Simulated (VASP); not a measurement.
# GaP in VASP: how settings move the PBE single point

The PBE single point of GaP built on the zincblende prototype, under -1.5 % equal strain in all directions is repeated with altered inputs. Which of them can be trusted?

The runs shown are made with VASP 6.6.1. PAW datasets, plane waves. Spin-unpolarised throughout; all numbers are computed.

**1. The cell**

The cell comes from an earlier relaxation with r2SCAN in another program.

Space group F-43m (No. 216), cubic; a = 5.369 Å in the conventional setting, 19.35 Å³ an atom. Near Ga stand 4 P at 2.32 Å; near P stand 4 Ga at 2.32 Å.

Structure file:

```cif
data_structure
_symmetry_space_group_name_H-M 'P 1'
_symmetry_Int_Tables_number 1
_cell_length_a 3.7965
_cell_length_b 3.7965
_cell_length_c 3.7965
_cell_angle_alpha 60.000
_cell_angle_beta 60.000
_cell_angle_gamma 60.000
_cell_volume 38.69
loop_
_atom_site_label
_atom_site_type_symbol
_atom_site_fract_x
_atom_site_fract_y
_atom_site_fract_z
_atom_site_occupancy
Ga1 Ga 0.00000 0.00000 0.00000 1
P1 P 0.25000 0.25000 0.25000 1
```

**2. Reference**

File INCAR:

```
ENCUT = 520.000000
SIGMA = 0.020000
EDIFF = 1.00e-07
GGA = PE
PREC = Accurate
IBRION = -1
ISIF = 2
ISMEAR = -1
NBANDS = 16
NELM = 120
NSW = 0
LASPH = .TRUE.
LCHARG = .TRUE.
LELF = .TRUE.
LWAVE = .FALSE.
LREAL = .FALSE.
```

File KPOINTS:

```
KPOINTS created by Atomic Simulation Environment
0
Gamma
8 8 8
0 0 0
```

File POSCAR:

```
Ga P
 1.0000000000000000
     0.0000000000000000    2.6845183053000001    2.6845183053000001
     2.6845183053000001    0.0000000000000000    2.6845183053000001
     2.6845183053000001    2.6845183053000001    0.0000000000000000
 Ga  P
   1   1
Cartesian
  0.0000000000000000  0.0000000000000000  0.0000000000000000
  1.3422591526500001  1.3422591526500001  1.3422591526500001
```

A file KPOINTS_OPT adds named points for the levels; it doesn't enter the self-consistent loop.

Potentials: the recommended PBE PAW datasets, 18 valence electrons.

Launch:

```console
$ mpirun -np 1 vasp_std
```

The closing lines of the self-consistent loop in OSZICAR:

```text
DAV:  12    -0.906501515239E+01    0.26160E-06   -0.23505E-06  1168   0.196E-02    0.370E-03
DAV:  13    -0.906501541997E+01   -0.26758E-06   -0.77134E-07  1200   0.733E-03    0.203E-03
DAV:  14    -0.906501544564E+01   -0.25667E-07   -0.20867E-08   808   0.112E-03
   1 F= -.90650154E+01 E0= -.90650154E+01  d E =-.163026E-11
```

Wall time 24 s (1 MPI rank of Intel Xeon Platinum 8488C, shared host); peak memory 0.17 GiB.

It gives: energy (σ→0) -9.0650 eV, pressure 6.83 GPa, gap on the mesh 1.56 eV.

**3. Variant 1**

File INCAR:

```
ENCUT = 520.000000
SIGMA = 0.020000
EDIFF = 1.00e-07
GGA = PE
IBRION = -1
ISIF = 2
ISMEAR = -1
NELM = 120
NSW = 0
LASPH = .TRUE.
LCHARG = .FALSE.
LWAVE = .FALSE.
LREAL = .FALSE.
NBANDS = 21
PREC = High
```

KPOINTS is that of step 2.

POSCAR is that of step 2.

Launch:

```console
$ mpirun -np 1 vasp_std
```

Printed to the terminal (iteration lines stand in OSZICAR):

```text
POSCAR found type information on POSCAR GaP
 POSCAR found :  2 types and       2 ions
 LDA part: xc-table for (Slater+PW92), standard interpolation
 POSCAR, INCAR and KPOINTS ok, starting setup
 FFT: planning ... GRIDC
 FFT: planning ... GRID_SOFT
 FFT: planning ... GRID
 WAVECAR not read
 entering main loop
```

OSZICAR:

```text
N       E                     dE             d eps       ncg     rms          rms(c)
DAV:   1     0.108173516021E+03    0.10817E+03   -0.83895E+03  1364   0.125E+03
DAV:   2     0.193537770100E+01   -0.10624E+03   -0.98329E+02  1348   0.332E+02
DAV:   3    -0.913625423162E+01   -0.11072E+02   -0.10965E+02  1399   0.693E+01
DAV:   4    -0.934576105631E+01   -0.20951E+00   -0.20936E+00  1464   0.982E+00
DAV:   5    -0.934829839884E+01   -0.25373E-02   -0.25373E-02  1401   0.109E+00    0.447E+00
DAV:   6    -0.909518957669E+01    0.25311E+00   -0.25150E-01  1826   0.844E+00    0.299E+00
DAV:   7    -0.906408184707E+01    0.31108E-01   -0.81625E-02  1456   0.170E+00    0.114E+00
DAV:   8    -0.906440620641E+01   -0.32436E-03   -0.12045E-02  1391   0.105E+00    0.269E-01
DAV:   9    -0.906483064007E+01   -0.42443E-03   -0.11808E-03  1399   0.356E-01    0.739E-02
DAV:  10    -0.906488893262E+01   -0.58293E-04   -0.88997E-05  1677   0.940E-02    0.345E-02
DAV:  11    -0.906495044205E+01   -0.61509E-04   -0.69184E-05  1308   0.531E-02    0.650E-03
DAV:  12    -0.906495043594E+01    0.61109E-08   -0.15001E-06  1485   0.107E-02    0.525E-03
DAV:  13    -0.906495077034E+01   -0.33440E-06   -0.60257E-07  1353   0.477E-03    0.281E-03
DAV:  14    -0.906495075217E+01    0.18167E-07   -0.15321E-08  1026   0.807E-04
   1 F= -.90649508E+01 E0= -.90649508E+01  d E =-.122148E-11
```

Parts of OUTCAR:

```text
k-points           NKPTS =     29   k-points in BZ     NKDIM =     29   number of bands    NBANDS=     21

   NELECT =      18.0000    total number of electrons

   dimension x,y,z NGX =    28 NGY =   28 NGZ =   28
   dimension x,y,z NGXF=    36 NGYF=   36 NGZF=   36

  energy-cutoff  :      520.00
  volume of cell :       38.69
      direct lattice vectors                 reciprocal lattice vectors
     0.000000000  2.684518305  2.684518305    -0.186253154  0.186253154  0.186253154
     2.684518305  0.000000000  2.684518305     0.186253154 -0.186253154  0.186253154
     2.684518305  2.684518305  0.000000000     0.186253154  0.186253154 -0.186253154

 k-points in reciprocal lattice and weights: KPOINTS created by Atomic Simulation Env
   0.00000000  0.00000000  0.00000000       0.002
   0.12500000  0.00000000  0.00000000       0.016
   0.25000000  0.00000000  0.00000000       0.016
   0.37500000  0.00000000  0.00000000       0.016
   0.50000000  0.00000000  0.00000000       0.008
   0.12500000  0.12500000  0.00000000       0.012
   0.25000000  0.12500000  0.00000000       0.047
   0.37500000  0.12500000  0.00000000       0.047
[... 21 more k-points ...]

 E-fermi :   5.5700

 k-point     1 :       0.0000    0.0000    0.0000
  band No.  band energies     occupation
      1      -9.5100      2.00000
      2      -9.5100      2.00000
      3      -9.5100      2.00000
      4      -9.3956      2.00000
      5      -9.3956      2.00000
      6      -7.7156      2.00000
      7       5.1257      2.00000
      8       5.1257      2.00000
      9       5.1257      2.00000
     10       7.3311      0.00000
     11       8.9994      0.00000
     12       8.9994      0.00000
     13       8.9995      0.00000
     14      14.1301      0.00000
     15      14.9738      0.00000
     16      14.9738      0.00000
     17      17.7225      0.00000
     18      17.7226      0.00000
     19      17.7226      0.00000
     20      21.2240      0.00000
     21      30.4906      0.00000

 k-point     2 :       0.1250    0.0000    0.0000
  band No.  band energies     occupation
      1      -9.5273      2.00000
      2      -9.5045      2.00000
      3      -9.5045      2.00000
      4      -9.3957      2.00000
      5      -9.3957      2.00000
      6      -7.5003      2.00000
      7       3.4853      2.00000
      8       4.8788      2.00000
      9       4.8788      2.00000
     10       7.8211      0.00000
     11       9.3703      0.00000
     12       9.3703      0.00000
     13       9.7103      0.00000
     14      14.3250      0.00000
     15      14.3250      0.00000
     16      15.0459      0.00000
     17      17.0648      0.00000
     18      19.1020      0.00000
     19      19.1020      0.00000
     20      22.7168      0.00000
     21      28.3244      0.00000

[... the tables of k-points 3 to 29 left out ...]

  Total        1.6439598      1.6439598      1.6439598     -0.0000000      0.0000000     -0.0000000
  in kB       68.0726534     68.0726534     68.0726534     -0.0000000      0.0000000     -0.0000000
  external PRESSURE =      68.0726534 kB  Pullay stress =       0.0000000 kB

 POSITION                                       TOTAL-FORCE (eV/Angst)
 -----------------------------------------------------------------------------------
      0.00000      0.00000      0.00000        -0.000000     -0.000000     -0.000000
      1.34226      1.34226      1.34226         0.000000      0.000000      0.000000
 -----------------------------------------------------------------------------------
    total drift:                                0.000006      0.000006      0.000010

  FREE ENERGIE OF THE ION-ELECTRON SYSTEM (eV)
  ---------------------------------------------------
  free  energy   TOTEN  =        -9.0649507522 eV

  energy  without entropy=       -9.0649507522  energy(sigma->0) =       -9.06495075
```

Wall time 22 s (1 MPI rank of Intel Xeon Platinum 8488C, shared host); peak memory 0.14 GiB.

Changed: NBANDS = 21, PREC = High. VASP runs to the end. Against the reference the energy moves by less than 0.1 meV/atom.

**4. Variant 2**

INCAR, as its differences from that of step 2:

```diff
@@ -9,8 +9,7 @@
 NBANDS = 16
-NELM = 120
 NSW = 0
 LASPH = .TRUE.
-LCHARG = .TRUE.
-LELF = .TRUE.
+LCHARG = .FALSE.
 LWAVE = .FALSE.
 LREAL = .FALSE.
+NELM = 86
```

File KPOINTS:

```
KPOINTS created by Atomic Simulation Environment
0
Gamma
1 1 1
0 0 0
```

POSCAR is that of step 2.

Launch:

```console
$ mpirun -np 1 vasp_std
```

Standard output, without the iteration lines:

```text
POSCAR found type information on POSCAR GaP
 POSCAR found :  2 types and       2 ions
 LDA part: xc-table for (Slater+PW92), standard interpolation
 POSCAR, INCAR and KPOINTS ok, starting setup
 FFT: planning ... GRIDC
 FFT: planning ... GRID_SOFT
 FFT: planning ... GRID
 WAVECAR not read
 entering main loop
```

OSZICAR:

```text
N       E                     dE             d eps       ncg     rms          rms(c)
DAV:   1     0.939691311624E+02    0.93969E+02   -0.92120E+03    32   0.175E+03
DAV:   2     0.140409646714E+02   -0.79928E+02   -0.73022E+02    32   0.278E+02
DAV:   3     0.605693155650E+01   -0.79840E+01   -0.79400E+01    48   0.703E+01
DAV:   4     0.596153125543E+01   -0.95400E-01   -0.95377E-01    32   0.808E+00
DAV:   5     0.595885702810E+01   -0.26742E-02   -0.26742E-02    40   0.124E+00    0.833E+00
DAV:   6     0.830917815937E+01    0.23503E+01   -0.36071E+00    48   0.211E+01    0.584E+00
DAV:   7     0.855221865426E+01    0.24304E+00   -0.73545E-01    32   0.521E+00    0.403E+00
DAV:   8     0.854701458064E+01   -0.52041E-02   -0.12437E-01    32   0.438E+00    0.592E-01
DAV:   9     0.854722292576E+01    0.20835E-03   -0.33122E-02    48   0.307E+00    0.292E-01
DAV:  10     0.854660847933E+01   -0.61445E-03   -0.40326E-03    40   0.572E-01    0.162E-01
DAV:  11     0.854623342639E+01   -0.37505E-03   -0.55112E-04    32   0.191E-01    0.361E-02
DAV:  12     0.854624156132E+01    0.81349E-05   -0.59791E-05    32   0.178E-01    0.119E-02
DAV:  13     0.854623955198E+01   -0.20093E-05   -0.53385E-06    32   0.198E-02    0.575E-03
DAV:  14     0.854623927193E+01   -0.28005E-06   -0.55732E-07    32   0.549E-03    0.267E-03
DAV:  15     0.854623920906E+01   -0.62866E-07   -0.49429E-08    24   0.402E-03
   1 F= 0.85462392E+01 E0= 0.85462392E+01  d E =-.269806E-11
```

OUTCAR, selected sections:

```text
k-points           NKPTS =      1   k-points in BZ     NKDIM =      1   number of bands    NBANDS=     16

   NELECT =      18.0000    total number of electrons

   dimension x,y,z NGX =    28 NGY =   28 NGZ =   28
   dimension x,y,z NGXF=    56 NGYF=   56 NGZF=   56

  energy-cutoff  :      520.00
  volume of cell :       38.69
      direct lattice vectors                 reciprocal lattice vectors
     0.000000000  2.684518305  2.684518305    -0.186253154  0.186253154  0.186253154
     2.684518305  0.000000000  2.684518305     0.186253154 -0.186253154  0.186253154
     2.684518305  2.684518305  0.000000000     0.186253154  0.186253154 -0.186253154

 k-points in reciprocal lattice and weights: KPOINTS created by Atomic Simulation Env
   0.00000000  0.00000000  0.00000000       1.000

 E-fermi :   7.1202

 k-point     1 :       0.0000    0.0000    0.0000
  band No.  band energies     occupation
      1      -9.4749      2.00000
      2      -9.4749      2.00000
      3      -9.4749      2.00000
      4      -9.4137      2.00000
      5      -9.4137      2.00000
      6      -6.6129      2.00000
      7       6.5626      2.00000
      8       6.5626      2.00000
      9       6.5626      2.00000
     10       8.4986      0.00000
     11       9.5663      0.00000
     12       9.5663      0.00000
     13       9.5663      0.00000
     14      14.3645      0.00000
     15      15.7562      0.00000
     16      15.7562      0.00000

  Total       15.3194795     15.3194795     15.3194795      0.0000000      0.0000000      0.0000000
  in kB      634.3449529    634.3449529    634.3449529      0.0000000      0.0000000      0.0000000
  external PRESSURE =     634.3449529 kB  Pullay stress =       0.0000000 kB

 POSITION                                       TOTAL-FORCE (eV/Angst)
 -----------------------------------------------------------------------------------
      0.00000      0.00000      0.00000         0.000000      0.000000      0.000000
      1.34226      1.34226      1.34226        -0.000000     -0.000000     -0.000000
 -----------------------------------------------------------------------------------
    total drift:                                0.000002      0.000002      0.000002

  FREE ENERGIE OF THE ION-ELECTRON SYSTEM (eV)
  ---------------------------------------------------
  free  energy   TOTEN  =         8.5462392091 eV

  energy  without entropy=        8.5462392091  energy(sigma->0) =        8.54623921
```

It took 4.4 s on 1 MPI rank of Intel Xeon Platinum 8488C, shared host; peak memory 0.15 GiB.

Changed: mesh 1×1×1. The run ends normally. Against the reference the energy moves by +8.81 eV/atom; the pressure goes from 6.8 to 63.4 GPa, the gap on the mesh goes from 1.56 to 1.94 eV.

One k-point can't sample the Brillouin zone of so small a cell. The result is off the reference.

The cure: use a mesh fitted to the cell.

**5. Comparison**

| run | changed | ending | energy change (meV/atom) | pressure (GPa) | gap on the mesh (eV; negative: overlap) | electronic steps | time | usable |
| --- | --- | --- | --- | --- | --- | --- | --- | --- |
| ref. | – | converged | 0 | 6.8 | 1.56 | 14 | 24 s | yes |
| 1 | NBANDS = 21, PREC = High | converged | 0.0 | 6.8 | 1.56 | 14 | 22 s | yes |
| 2 | mesh 1×1×1 | converged | 8805.6 | 63.4 | 1.94 | 15 | 4.4 s | no |

What this shows: Of 2 altered inputs, 1 ended normally on a faulty or unsound input, 1 gave usable results.
